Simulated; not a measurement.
A generator proposed this cell of BiSe2.

```cif
data_structure
_symmetry_space_group_name_H-M 'P42_12'
_symmetry_Int_Tables_number 90
_cell_length_a 5.7528
_cell_length_b 5.7528
_cell_length_c 5.4361
_cell_angle_alpha 90.000
_cell_angle_beta 90.000
_cell_angle_gamma 90.000
_cell_volume 179.91
loop_
_atom_site_label
_atom_site_type_symbol
_atom_site_symmetry_multiplicity
_atom_site_Wyckoff_symbol
_atom_site_fract_x
_atom_site_fract_y
_atom_site_fract_z
_atom_site_occupancy
Bi1 Bi 2 c 0.00000 0.50000 0.62725 1
Se1 Se 4 e 0.75375 0.75375 0.00000 1
```

The calculation used DFT PBE, scalar-relativistic, plane waves, PAW. Cutoff 420 eV; k points 4×4×4 on the computed 6-atom cell (Γ-centred); Gaussian smearing, width 0.10 eV; no spin polarisation.

The zero of energy is the elements' standard structures at the same level; no fitted shifts are applied.

Question: Estimate its pressure, forces and energy as it stands.

Answer: The pressure is 2.9 GPa (the mean over three directions, positive in compression), the largest force is 1.26 eV/Å, and the energy is +0.33 eV/atom against the elements. The shortest distance is 2.87 Å.

Question: Is it a good guess?

Answer: A rough one: relaxing gains about 0.27 eV/atom (the start's value is from the coarse mesh, so the gain is rough) in 17 ionic steps and ends at +0.05 eV/atom on the finer mesh. The symmetry goes from P42_12 (No. 90) to P4/mmm (No. 123), and the primitive cell from 6 to 3 atoms. The volume per atom shrinks by 3.9 %, from 30.0 to 28.8 Å³. The shortest distance goes from 2.87 Å (Bi–Se) to 3.06 Å (Bi–Se). Conventional cell: a = 4.683 Å, c = 3.944 Å. Around Bi lie 8 Se at 3.06 Å; Se is surrounded by 4 Bi at 3.06 Å and 4 Se at 3.31 Å.

The last run used a 10×10×12 mesh (in the run's order of axes) for its 3-atom cell and Gaussian smearing of 0.10 eV. Spin–orbit coupling, which can matter for Bi, is left out. An odd number of electrons in the primitive cell allows no gap without spin; a larger cell or a magnetic state could open one. The cell is a metal run without spin; a magnetic state may lie lower. The reference form of Se is held partly by dispersion forces, which this level lacks. The relaxation can't lower the symmetry of the start, and the grade says only how near the guess is to its own end. Symmetry constrained the relaxation, so the result can be a saddle point.

Wall-clock times, where recorded: PBE single point (6 atoms), 13 s; PBE cell relaxation (2 runs, 3 to 6 atoms), 72 s to 4.2 min each. They ran on one thread of Intel Xeon at 2.7 GHz. Launch command: `dft run input.yaml --threads 1 --pin off --max-ram 2560MiB --backend cpu --events-out ev --progress --plain --runs-dir out`. The times give a sense of scale, and aren't a controlled comparison. The hosts were shared, and the program was a development build.
